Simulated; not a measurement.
# TiO (P4/mmm): further runs

The runs below take TiO through relaxation of cell and atoms, with PBE.

All numbers are computed with an electronic-structure code; they aren't measurements. Logs are shortened: lines on timing, memory, paths and dates and some standing lists are left out, and cuts for length are marked.

## Step 1: The crystal as given

It takes space group P4/mmm (No. 123, tetragonal). The conventional cell has a = 3.009 Å, b = 3.009 Å, c = 3.680 Å, α = 90.00°, β = 90.00°, γ = 90.00°. Ti (site symmetry 4/mmm) is surrounded by 2 O at 1.84 Å. O (site symmetry 4/mmm) has 2 Ti at 1.84 Å as nearest neighbours.

The cell was built by a generator and needn't be a form met in nature.

## Step 2: Relaxation of cell and atoms, PBE

The input, input.yaml:

```yaml
crystal:
  lattice:
    - [3.00939, 0.0, 0.0]
    - [0.0, 3.00939, 0.0]
    - [0.0, 0.0, 3.68042]
  atoms:
    - { symbol: Ti, position: [0.0, 0.0, 0.0] }
    - { symbol: O, position: [0.0, 0.0, 0.5] }
hamiltonian:
  xc: pbe
  pseudopotentials: { kind: paw }
kpoints:
  mp_grid: { grid: [9, 9, 7] }
scf:
  occupations: { method: fermi_dirac, width: 0.05 }
output:
  forces: true
  stress: true
  eigenvalues: true
relax:
  f_tol: 0.01
  max_steps: 40
  cell: { stress_tol: 0.05 }
```

Potentials or basis: built-in PAW.

Run with:

```sh
> dft run input.yaml --threads 2 --pin off --max-ram 5632MiB --backend cpu --events-out ev --progress --plain --runs-dir out
```

Standard output:

```text
Warning: RAYON_NUM_THREADS=2 ignored (pool sized by the plan → 2); use --threads N
Engine: dft, aarch64-unknown-linux-gnu
Pseudopotentials: kind: paw
Pseudopotential: Ti, paw, valence charge 12, recommended cutoff 420 eV (normal), Ti.paw
Pseudopotential: O, paw, valence charge 6, recommended cutoff 420 eV (normal), O.paw
Functional definition: PBE
  parameter kappa = 0.804
  parameter beta = 0.06672455060314922
  exchange = pbe_x(kappa = kappa, mu = beta*pi^2/3)
  correlation = pbe_c(beta = beta)
Crystal: 2 atoms, lattice volume = 33.331 Å³
Basis set: ecut = 420 eV, 629 PW (Γ), exchange–correlation on 48×48×50 points (8 copies of the dense FFT grid, shifted against one another)
Bands: 13, of which v1, the nominal top of the filled ones, is band 9 counted from 1 (8 counted from 0)
Symmetry: 16 space group operations
Space group: P4/mmm (ITA 123), of the structure as read, at distance tolerance 3.2e-5 Å
k-points: 60 of 567
Non-local potential: Ti, projectors of the file, l = 0: 3, l = 1: 2, l = 2: 3, l = 3: 1
Non-local potential: O, projectors of the file, l = 0: 2, l = 1: 2, l = 2: 1
PAW form: soft (Blöchl's): semilocal exchange-correlation on the pseudo side does not see the compensation charge
PAW one-centre angular grid: Ti, 590 points (default); XC on 64 Gauss nodes
PAW one-centre angular grid: O, 110 points (default); XC on 64 Gauss nodes
Initial density: superposition of atomic densities (neutral atoms: chi_scale 0, normalization atom), corrected by the library's trained network
Initial wavefunctions: pseudopotential atomic-orbital guess
Functional: x = pbe(κ = 0.804, μ = 0.2195149727645171), c = pbe(β = 0.06672455060314922)
SCF iter   1: F=—  HF=-3067.625487 eV  |F-HF|=—  |Δ(HF+E_count)|=         —  Δρ=1.06e-2  dr2=4.40e-2  ethr=1.77e-3  ⟨swp⟩=4.3  Hψ=3845  notcnv=0
preconditioner: auto → LDOS  [metal: Δε(μ)=0.080 eV  Ē_g=8.143 eV  σ=0.050 eV  W_gap=0.37  n_scr=6 (ndim 8)  ℏωp=20.3 eV  f_vac=0.022  D(μ)=1.36/eV (n_scr^D=14)  β→1.0]
SCF iter   2: F=—  HF=-3067.624290 eV  |F-HF|=—  |Δ(HF+E_count)|=   1.20e-3  Δρ=1.40e-2  dr2=6.49e-2  ethr=2.44e-4  ⟨swp⟩=2.6  Hψ=1888  notcnv=0
SCF iter   3: F=—  HF=-3067.614590 eV  |F-HF|=—  |Δ(HF+E_count)|=   9.70e-3  Δρ=4.34e-3  dr2=6.31e-3  ethr=2.44e-4  ⟨swp⟩=2.0  Hψ=1320  notcnv=0
SCF iter   4: F=—  HF=-3067.613616 eV  |F-HF|=—  |Δ(HF+E_count)|=   9.74e-4  Δρ=8.23e-4  dr2=2.45e-4  ethr=3.51e-5  ⟨swp⟩=1.1  Hψ=1213  notcnv=0
SCF iter   5: F=—  HF=-3067.613661 eV  |F-HF|=—  |Δ(HF+E_count)|=   4.46e-5  Δρ=1.74e-4  dr2=8.72e-6  ethr=1.36e-6  ⟨swp⟩=2.1  Hψ=951  notcnv=0
SCF iter   6: F=—  HF=-3067.613552 eV  |F-HF|=—  |Δ(HF+E_count)|=   1.10e-4  Δρ=6.16e-5  dr2=6.31e-7  ethr=4.85e-8  ⟨swp⟩=2.0  Hψ=1257  notcnv=0
SCF iter   7: F=-3067.613552 eV  HF=-3067.613552 eV  |F-HF|=3.46e-8  |Δ(HF+E_count)|=   2.66e-7  Δρ=1.81e-5  dr2=6.54e-8  ethr=5.56e-10  ⟨swp⟩=5.6  Hψ=3648  notcnv=0
SCF 1 converged in 7 iterations: F = -3067.613552 eV  dr2 = 6.54e-8
relax step   1: F+E_penalty+E_count = -3067.61355184 eV  Δ(F+E_penalty+E_count) = +0.000e0 eV  max|allowed force component| = 1.319e-29 eV/Å  Δτ_max = 0.0000 Å  P = +0.126 GPa  Ω = 33.331 Å³  (7 SCF iters, dr2 threshold 1.00e-7 eV, accepted)
Crystal: 2 atoms, lattice volume = 33.547 Å³
Initial density: handed on by an earlier stage of this run
Initial wavefunctions: those handed on with the density
iter 1 solved again at ethr=1.54e-6 eV; its pass at ethr=3.10e-3 eV (dr2=2.77e-4 eV) is discarded
SCF iter   1: F=—  HF=-3067.613267 eV  |F-HF|=—  |Δ(HF+E_count)|=         —  Δρ=6.81e-4  dr2=2.36e-4  ethr=1.54e-6  ⟨swp⟩=2.0  Hψ=4733  notcnv=0
preconditioner: auto → LDOS  [metal: Δε(μ)=0.061 eV  Ē_g=8.023 eV  σ=0.050 eV  W_gap=0.28  n_scr=6 (ndim 8)  ℏωp=20.3 eV  f_vac=0.023  D(μ)=1.56/eV (n_scr^D=14)  β→1.0]
SCF iter   2: F=—  HF=-3067.613285 eV  |F-HF|=—  |Δ(HF+E_count)|=   1.79e-5  Δρ=1.00e-3  dr2=3.19e-4  ethr=1.31e-6  ⟨swp⟩=2.0  Hψ=1089  notcnv=0
SCF iter   3: F=—  HF=-3067.613232 eV  |F-HF|=—  |Δ(HF+E_count)|=   5.28e-5  Δρ=1.44e-4  dr2=5.92e-6  ethr=1.31e-6  ⟨swp⟩=2.2  Hψ=973  notcnv=0
SCF iter   4: F=—  HF=-3067.613121 eV  |F-HF|=—  |Δ(HF+E_count)|=   1.12e-4  Δρ=3.63e-5  dr2=3.02e-7  ethr=3.29e-8  ⟨swp⟩=2.0  Hψ=1228  notcnv=0
SCF iter   5: F=-3067.613121 eV  HF=-3067.613121 eV  |F-HF|=4.67e-9  |Δ(HF+E_count)|=   2.49e-7  Δρ=7.45e-6  dr2=8.29e-9  ethr=6.65e-10  ⟨swp⟩=4.5  Hψ=2720  notcnv=0
SCF 2 converged in 5 iterations: F = -3067.613121 eV  dr2 = 8.29e-9
relax step   2: F+E_penalty+E_count = -3067.61312077 eV  Δ(F+E_penalty+E_count) = +4.311e-4 eV  max|allowed force component| = 6.187e-33 eV/Å  Δτ_max = 0.0000 Å  P = -0.099 GPa  Ω = 33.547 Å³  energy of the carried Pulay correction = -4.780e-4 eV  (5 SCF iters, dr2 threshold 1.20e-7 eV, accepted)
Crystal: 2 atoms, lattice volume = 33.459 Å³
iter 1 solved again at ethr=2.24e-7 eV; its pass at ethr=3.10e-3 eV (dr2=4.03e-5 eV) is discarded
SCF iter   1: F=—  HF=-3067.613473 eV  |F-HF|=—  |Δ(HF+E_count)|=         —  Δρ=2.62e-4  dr2=3.41e-5  ethr=2.24e-7  ⟨swp⟩=2.0  Hψ=4600  notcnv=0
preconditioner: auto → LDOS  [metal: Δε(μ)=0.052 eV  Ē_g=8.012 eV  σ=0.050 eV  W_gap=0.25  n_scr=6 (ndim 8)  ℏωp=20.3 eV  f_vac=0.022  D(μ)=1.58/eV (n_scr^D=14)  β→1.0]
SCF iter   2: F=—  HF=-3067.613361 eV  |F-HF|=—  |Δ(HF+E_count)|=   1.11e-4  Δρ=3.50e-4  dr2=3.78e-5  ethr=1.89e-7  ⟨swp⟩=2.0  Hψ=1089  notcnv=0
SCF iter   3: F=—  HF=-3067.613356 eV  |F-HF|=—  |Δ(HF+E_count)|=   5.31e-6  Δρ=1.21e-4  dr2=4.36e-6  ethr=1.89e-7  ⟨swp⟩=2.0  Hψ=1049  notcnv=0
SCF iter   4: F=—  HF=-3067.613355 eV  |F-HF|=—  |Δ(HF+E_count)|=   5.93e-7  Δρ=1.71e-5  dr2=1.12e-7  ethr=2.42e-8  ⟨swp⟩=2.2  Hψ=913  notcnv=0
SCF iter   5: F=-3067.613355 eV  HF=-3067.613355 eV  |F-HF|=7.72e-10  |Δ(HF+E_count)|=   1.88e-8  Δρ=2.79e-6  dr2=1.85e-9  ethr=3.02e-10  ⟨swp⟩=4.0  Hψ=2371  notcnv=0
SCF 3 converged in 5 iterations: F = -3067.613355 eV  dr2 = 1.85e-9
relax step   3: F+E_penalty+E_count = -3067.61335550 eV  Δ(F+E_penalty+E_count) = -2.347e-4 eV  max|allowed force component| = 1.310e-32 eV/Å  Δτ_max = 0.0000 Å  P = -0.003 GPa  Ω = 33.459 Å³  energy of the carried Pulay correction = -2.840e-4 eV  (5 SCF iters, dr2 threshold 5.44e-8 eV, accepted)
Initial wavefunctions: pseudopotential atomic-orbital guess (no wavefunctions were taken with the density)
iter 1 solved again at ethr=8.99e-8 eV; its pass at ethr=3.10e-3 eV (dr2=1.62e-5 eV) is discarded
SCF iter   1: F=—  HF=-3067.613754 eV  |F-HF|=—  |Δ(HF+E_count)|=         —  Δρ=3.69e-5  dr2=1.22e-7  ethr=8.99e-8  ⟨swp⟩=3.0  Hψ=5755  notcnv=0
preconditioner: auto → LDOS  [metal: Δε(μ)=0.054 eV  Ē_g=8.016 eV  σ=0.050 eV  W_gap=0.25  n_scr=6 (ndim 8)  ℏωp=20.3 eV  f_vac=0.023  D(μ)=1.57/eV (n_scr^D=14)  β→1.0]
SCF iter   2: F=—  HF=-3067.613642 eV  |F-HF|=—  |Δ(HF+E_count)|=   1.12e-4  Δρ=4.32e-5  dr2=4.82e-7  ethr=6.75e-10  ⟨swp⟩=3.0  Hψ=1428  notcnv=0
SCF iter   3: F=—  HF=-3067.613642 eV  |F-HF|=—  |Δ(HF+E_count)|=   7.59e-8  Δρ=1.43e-5  dr2=1.43e-8  ethr=6.75e-10  ⟨swp⟩=2.0  Hψ=1072  notcnv=0
SCF iter   4: F=—  HF=-3067.613642 eV  |F-HF|=—  |Δ(HF+E_count)|=   4.89e-9  Δρ=6.89e-6  dr2=9.06e-9  ethr=7.93e-11  ⟨swp⟩=2.5  Hψ=1038  notcnv=0
SCF iter   5: F=—  HF=-3067.613642 eV  |F-HF|=—  |Δ(HF+E_count)|=  1.53e-10  Δρ=5.04e-7  dr2=2.25e-11  ethr=5.03e-11  ⟨swp⟩=2.3  Hψ=935  notcnv=0
SCF iter   6: F=-3067.613642 eV  HF=-3067.613642 eV  |F-HF|=1.82e-12  |Δ(HF+E_count)|=  2.27e-11  Δρ=8.73e-8  dr2=1.63e-12  ethr=1.00e-12  ⟨swp⟩=5.3  Hψ=2930  notcnv=0
SCF 4 converged in 6 iterations: F = -3067.613642 eV  dr2 = 1.63e-12
relax step   4: F+E_penalty+E_count = -3067.61364240 eV  Δ(F+E_penalty+E_count) = -2.869e-4 eV  max|allowed force component| = 6.163e-33 eV/Å  Δτ_max = 0.0000 Å  P = +0.013 GPa  Ω = 33.459 Å³  stress off target by 1.79e-2 GPa  SCF on the basis re-selected at this cell (its energy is not comparable with the rows above)  (6 SCF iters)
basis re-selected at this cell: Δ(F+E_penalty+E_count) = -2.869e-4 eV, ΔP = +0.016 GPa vs the last step (what re-selecting the basis moved, of the pressure what is left beyond the Pulay correction that the steps carried, after the strain that the cell walked since its last selection, with what the two solves' SCF thresholds leave and, on support functions, any second-order correction that the steps lacked; it is no measure of the basis error at this ecutwfc). This SCF's stress stands 1.79e-2 GPa from its target on what of the cell is left free (relax.cell.stress_tol is 5.00e-2 GPa) and its largest allowed force component is 6.16e-33 eV/Å (relax.f_tol is 1.00e-2 eV/Å): within both
SCF converged after 6 iterations
Free energy (F): -3067.613642 eV
Harris-Foulkes:  -3067.613642 eV  (|F-HF|=1.82e-12)
Internal energy: -3067.600284 eV  (E = F + TS)
E sigma→0 (E₀):  -3067.606963 eV
Entropy (-TS):   -0.013359 eV (-6.679 meV/atom)
Fermi energy:    7.088591 eV
--- Per-component energies (eV) ---
  E_band       = -245.616339
  E_kinetic    = 444.967946
  E_local      = -1507.940844  (includes V_loc(G=0)·N_el)
  E_nonlocal   = 55.066008
  E_hartree    = 590.816323
  E_xc         = -169.754131
  E_vxc        = -214.015918  (∫ρ·V_xc dr)
  E_paw        = -1204.877348  (= ΣΔE_a)
  E_vpaw       = -205.328636  (= ΣTr[D̂ρ^β])
  E_aug_tail   = 0.002487  (compensation charges beyond the density's cutoff)
  E_ewald      = -1275.880724
  E_smearing   = -0.013359  (= −TS)
  E_closure    = 0.000000  (closes the sum)
  Σ components = -3067.613642   (vs F -3067.613642, Δ=0.00e0)
--- Forces (eV/Å), atoms counted from 1 ---
  atom   1  Ti    -0.00000000     0.00000000     0.00000000
  atom   2  O      0.00000000     0.00000000     0.00000000
  max |Σ_I F_I| component: 1.23e-32 eV/Å
--- Stress (GPa, compression-positive) ---
        0.017883       0.000000      -0.000000
        0.000000       0.017883       0.000000
       -0.000000       0.000000       0.003172
  P = ⅓ Tr σ = 0.0130 GPa (0.130 kbar)
--- Band table (eV; the first three rows and the last of 60) ---
  k-point 0: bands = ["-50.0452", "-26.3737", "-26.1755", "-26.1755", "-11.2355", "4.3719", "4.3930", "5.2276", "5.2276", "6.5413", "9.0516", "9.0516", "9.4680"]
  k-point 1: bands = ["-50.0446", "-26.4024", "-26.1745", "-26.1745", "-11.0342", "3.6243", "4.4788", "4.9713", "4.9713", "6.5623", "9.4622", "9.4622", "9.4716"]
  k-point 2: bands = ["-50.0433", "-26.4661", "-26.1722", "-26.1722", "-10.5476", "2.1801", "4.5126", "4.5126", "4.6847", "6.6101", "9.4795", "10.2906", "10.2906"]
  k-point 59: bands = ["-49.9937", "-26.4595", "-26.3740", "-26.3734", "-9.6422", "1.4892", "2.6939", "2.7190", "6.3834", "9.8296", "10.4061", "10.4447", "12.2160"]
--- Relaxed structure (3 steps of the walk, 3 accepted, 1 SCFs on fresh bases) ---
  F+E_penalty+E_count = -3067.61364240 eV   max|allowed force component| = 6.163e-33 eV/Å   (the final SCF, on the basis selected at the relaxed cell)
  cell:  # Å, volume = 33.4592 Å³
    - [3.0152210447145382, -3.241703982528269e-33, -2.6113726525922165e-33]
    - [-3.241703982528269e-33, 3.0152210447145382, 4.5023666424003736e-35]
    - [-3.083527270740244e-33, 5.506298697750435e-35, 3.6802467192023807]
  atoms:
    - { symbol: Ti, position: [1.7318543356242556e-36, -6.237534987054986e-38, -1.2775654417944555e-38] }
    - { symbol: O, position: [-1.7318543356241888e-36, 6.237534987054848e-38, 0.5] }
```

It took 4.4 s on 2 threads of Arm Neoverse V1, shared host; peak memory 0.32 GiB.

Results:

```yaml
Free_energy: -3067.6136 eV
Relaxed_volume: 16.73 Å³/atom
Relaxed_cell: a = 3.015 Å, b = 3.015 Å, c = 3.680 Å, α = 90.00°, β = 90.00°, γ = 90.00°
Space_group_after_relaxing_to_0.05_Å: P4/mmm (No. 123)
Energy_gained_by_relaxing: 0.0 meV/atom
Ionic_steps: 4
Pressure_after_relaxing: 0.0 GPa
Band_gap_on_the_k_mesh: none (metal or under the smearing width)
```

Final structure:
```cif
data_structure
_symmetry_space_group_name_H-M 'P 1'
_symmetry_Int_Tables_number 1
_cell_length_a 3.0152
_cell_length_b 3.0152
_cell_length_c 3.6802
_cell_angle_alpha 90.000
_cell_angle_beta 90.000
_cell_angle_gamma 90.000
_cell_volume 33.46
loop_
_atom_site_label
_atom_site_type_symbol
_atom_site_fract_x
_atom_site_fract_y
_atom_site_fract_z
_atom_site_occupancy
Ti1 Ti 0.00000 0.00000 0.00000 1
O1 O 0.00000 0.00000 0.50000 1
```

Caveat: the plane-wave basis is chosen anew once the cell has moved, so the energies of steps on either side of that aren't comparable; the pressure holds a Pulay correction of +0.3 GPa for the finite cutoff; semilocal functionals often make such compounds metallic where correlation or magnetic order opens a gap, which also shifts bond lengths.

(Continued in part 2 of 2.)
